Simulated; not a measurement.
A crystal relaxed with r2SCAN has space group Cm (No. 8) and a = 13.734 Å, b = 3.265 Å, c = 8.156 Å, β = 98.1°.

```csv
atom,site,x,y,z
Xx,2a,0.1344,0.5000,0.4930
Xx,2a,0.3533,0.0000,0.5092
Xx,2a,0.0301,0.0000,0.8187
Xx,2a,0.1860,0.5000,0.1304
Xx,2a,0.2924,0.0000,0.8470
La,2a,0.4533,0.5000,0.1953
O,2a,0.1303,0.0000,0.2894
O,2a,0.3098,0.5000,0.9987
O,2a,0.3014,0.5000,0.3506
O,2a,0.4797,0.0000,0.3990
O,2a,0.0672,0.5000,0.6963
O,2a,0.4979,0.0000,0.9950
O,2a,0.1672,0.0000,0.9707
O,2a,0.2173,0.0000,0.6084
O,2a,0.3795,0.5000,0.6983
```

The r2SCAN gap is indirect, 3.73 eV (k = (0.276, -1/3, 0.469) to Y₂), below the direct gap of 3.94 eV at Y₂. The HSE06 gap is indirect, 4.79 eV (k = (0.276, -1/3, 0.469) to Y₂), below the direct gap of 5.01 eV at Y₂. Meshes: r2SCAN 8×8×4, HSE06 4×4×2. r2SCAN's ε∞ is a tensor with principal values 4.4, 4.7, 4.8.

Task: Which element is Xx?
A. Y
B. Sc
C. Lu

Result: B. Xx is Sc: LaSc5O9 on the sites of the B-type structure (relaxed group Cm). Sc is surrounded by 7 O at 2.01–2.71 Å; Sc is surrounded by 6 O at 2.06–2.24 Å; Sc is surrounded by 6 O at 2.02–2.26 Å; Sc is surrounded by 7 O at 2.08–2.66 Å; Sc is surrounded by 6 O at 2.04–2.44 Å; La is surrounded by 7 O at 2.32–2.59 Å; O is surrounded by 4 Sc at 2.28–2.32 Å and 1 La at 2.45 Å; O is surrounded by 3 Sc at 2.04–2.13 Å and 1 La at 2.36 Å (further sites aren't listed).

Note: simulated data, non-magnetic, for a generated structure that need not be the stable one.

Spin-orbit coupling is left out.

Where an edge lies off the special points, it is a point of the mesh or the k point where a search put PBE's edge or least direct gap, reused for the other functionals, whose own edges may lie a little apart.

Coordinates of k points refer to the reciprocal vectors of the primitive cell of the runs.

The meshes of the hybrids are coarse, so their gaps aren't converged to the digits shown.

For a response run the program warns that the ground state's bands aren't all converged, so ε∞ carries an extra error.

Cost: 7 timed runs behind this (inputs of 15 atoms) needed 20 s to 4.1 min of wall time each (median 1.8 min), on one NVIDIA H100 GPU, with 2 threads of AMD EPYC 7R13 (Zen 3). For example: r2SCAN single point, 20 s; PBE band structure, 21 s; r2SCAN relaxation, 76 s; HSE06 single point, 1.8 min; PBE relaxation, 2.3 min. Each time covers all that its run computed. The hosts were shared, and the program was a development build.
